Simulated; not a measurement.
**AlHO2 — ¹⁷O NMR of the central transition**

Cell: an entry of the Crystallography Open Database (COD), ions relaxed with PBE at fixed cell.

Space group Pnma (No. 62); a = 9.4253, b = 2.8452, c = 4.4007 Å.

| site | Wyckoff | site symmetry | x | y | z |
| --- | --- | --- | --- | --- | --- |
| Al | 4c | .m. | 0.8570 | 0.7500 | 0.0504 |
| H | 4c | .m. | 0.0926 | 0.7500 | 0.4126 |
| O9 | 4c | .m. | 0.1965 | 0.7500 | 0.7011 |
| O13 | 4c | .m. | 0.0552 | 0.7500 | 0.1964 |

One atom of each set is listed.

Computed with an electronic-structure code: DFT, r2SCAN, plane waves and PAW, scalar-relativistic, 500 eV cutoff, Γ-centred 3×8×5 k-points, Fermi–Dirac smearing 0.02 eV.

¹⁷O has I = 5/2 and Q = -25.58 mb (Pyykkö 2018); at 16.4 T its Larmor frequency is ν₀ = 94.7 MHz. Only the quadrupole interaction is simulated: positions count from each site's isotropic chemical shift, and J coupling is left out, as are shift anisotropy and dipolar coupling, which fast spinning averages.

The O sites: O9 (4 atoms; 3 Al at 1.86–1.87 Å; also 3 H at 1.60–2.62 Å); O13 (4 atoms; 1 H at 1.01 Å, 3 Al at 1.97–1.98 Å; also 1 Al at 3.05 Å).

Fitted components of the simulated spectrum:

```
component  |C_Q| (MHz)     η
        A         1.76  0.51
        B         5.04  0.12
```

Q: Which site most likely gives which component?

A: By the calculation, A is O9, B is O13. At O9 V_zz stands upright on the plane through its three neighbours (within 4°). At O13 V_zz points along its shortest bond, to H (within 4°). Like point charges on the first shell alone (each adding as 1/d³) would give the same order.

The largest force is 0.4 eV/Å, so the atoms aren't at the calculated equilibrium and relaxing them would move these values.

The run took 35 s of wall time (35 s of CPU time) and 0.69 GiB at its peak, on 1 thread of Arm Neoverse V2 (aarch64; 8 cores open to the job, memory cap 2.5 GiB, no GPU), a shared host with a load of 0.6 a core.
